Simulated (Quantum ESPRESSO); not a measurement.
# TaTe: phonons at points of the zone under several settings

```
Ta Te
1.0
     3.61695    0.00000    0.00000
     0.00000    3.61695    0.00000
     0.00000    0.00000    3.61695
Ta Te
1 1
Direct
  0.00000 0.00000 0.00000
  0.50000 0.50000 0.50000
```

The cell was built by a generator and needn't be a form met in nature.

All runs used Quantum ESPRESSO 7.5; potentials PseudoDojo 0.4.1 SR PBEsol standard; k mesh 6 × 6 × 6, shifted; relaxed cell; no spin polarisation; cutoff 1088 eV; occupations fermi-dirac, width 0.05 eV.

```csv
level,point,frequencies (cm⁻¹)
PBEsol,"Γ (0.000, 0.000, 0.000)",?
PBEsol,"M (0.500, 0.500, 0.000)",99i 99i 70i 76 157 157
PBEsol,"R (0.500, 0.500, 0.500)",77 77 77 156 156 156
```

**Question.** What stands in the row left open?

**Answer.** Frequencies 0 0 0 129 129 129 cm⁻¹.

Values marked i are imaginary: the cell is unstable against those modes at that level, or the meshes are too thin.

Caveats: the mesh is thin for the phonons of a metal; some modes are imaginary (some runs).

For the row left open. Caveat: the mesh is thin for the phonons of a metal.

Time and hardware: 3 timed runs behind this (PBEsol phonon) took 4.7 to 7.9 min of wall time each, on one thread of Arm Neoverse V1. The hosts were shared, so the times are rough.
